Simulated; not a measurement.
Method: DFT PBE, scalar-relativistic, plane waves, PAW. All cells share a 420 eV cutoff and Γ-centred k meshes spaced at most about 0.3 Å⁻¹ (about 0.25 or finer for metals, 2π included). No spin polarisation.

Temperature and zero-point effects are left out.

Two forms of TaTi₃Ge₈ were relaxed alike.

A.

```xyz
12
Lattice="2.5398 -4.4170 0.0000 2.5398 4.4170 0.0000 0.0000 0.0000 8.6764" Properties=species:S:1:pos:R:3 pbc="T T T"
Ti    0.0000    0.0000    0.0000
Ti    1.2699    2.2085    2.1740
Ti    1.2699   -2.2085    6.5024
Ta    2.5398    0.0000    4.3382
Ge    2.5398    0.0000    7.2350
Ge    0.0000    0.0000    2.8648
Ge    1.2699    2.2085    7.9718
Ge    1.2699   -2.2085    3.5804
Ge    1.2699    2.2085    5.0960
Ge    1.2699   -2.2085    0.7046
Ge    2.5398    0.0000    1.4414
Ge    0.0000    0.0000    5.8116
```

B.

```xyz
12
Lattice="4.3355 -4.4216 0.0000 4.3355 4.4216 0.0000 0.0000 0.0000 5.0715" Properties=species:S:1:pos:R:3 pbc="T T T"
Ti    0.0000    0.0000    0.0000
Ti    2.1678   -2.2108    1.2802
Ti    2.1678    2.2108    3.7913
Ta    4.3355    0.0000    2.5357
Ge    7.2188    0.0000    2.5357
Ge    2.8795    0.0000    0.0000
Ge    1.4523    0.0000    2.5357
Ge    5.7916    0.0000    0.0000
Ge    3.6038   -2.2262    3.8223
Ge    3.6038    2.2262    1.2492
Ge    5.0673    2.2262    3.8223
Ge    5.0673   -2.2262    1.2492
```

Problem. Which placement of the atoms is lower in energy, and by how much?

Solution. They are level within the accuracy (2 meV/atom apart, with B the lower in these runs). The two share one framework of sites and differ in which element sits where. A has space group C222 (No. 21), 16.2 Å³/atom and no gap on its mesh; B has space group C222 (No. 21), 16.2 Å³/atom and no gap. Counting Ge atoms around Ta and Ti (those within 1.25 times the shortest such distance or 1.15 times the sum of covalent radii; a plus sign parts nearer from farther groups), A has Ta 10, Ti 10 and B has Ta 10, Ti 4+6. Both come from invented guesses.

The k mesh leaves some 4 meV/atom of noise in the energy of each metallic cell. Spin–orbit coupling, which can matter for Ta, is left out. Cells relaxed within their symmetry can be saddle points.
